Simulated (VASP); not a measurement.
## CoCl2: single point with LDA+U

Crystal: CoCl2.

```
CELL_PARAMETERS angstrom
0.00000 3.06186 3.06186
3.06186 0.00000 3.06186
3.06186 3.06186 0.00000
ATOMIC_POSITIONS crystal
Co 0.00000 0.00000 0.00000
Cl 0.25000 0.25000 0.25000
Cl 0.75000 0.75000 0.75000
```

The cell comes from a database or a generator and needn't be the stable form of this composition.

| Property | Result |
| --- | --- |
| Program | VASP 6.6.1 |
| Task | single point |
| Functional | LDA |
| Potentials or basis | VASP PAW LDA potentials, release 64 (Co, Cl) |
| Cutoff | 520 eV |
| k mesh | 5 × 5 × 5 |
| Occupations | gaussian, width 0.05 eV |
| Spin | collinear spin, ferromagnetic start |
| Starting moments | [2.0, 0.0, 0.0] μB |
| Fixed moment | 1 μB |
| Hubbard terms | Co d U = 7 eV |
| Further INCAR settings | ALGO = Normal; EDIFF = 1e-07; NBANDS = 22 |

```yaml
Pressure: -7.5 GPa
Net_moment: 1.00 μB per cell
Site_moments: Co +1.69; Cl -0.27 μB
Valence_electrons_inside_the_program's_atomic_spheres: Co 7.90; Cl 4.99
```

Eigenvalues of the final occupation matrices:
```tsv
site	spin	trace	eigenvalues
site 1 d	1	4.61	0.90 0.90 0.90 0.95 0.95
site 1 d	2	2.93	0.34 0.34 0.34 0.95 0.95
```

Run time: 77 s on 1 thread of AMD EPYC 7571 (shared host), peak memory 0.13 GiB.

Caveat: the total moment is fixed, so each spin has its own Fermi level; a cell with one magnetic atom can't hold antiferromagnetic order, which such compounds often take. The state reached can hang on the start; a lower one may exist.
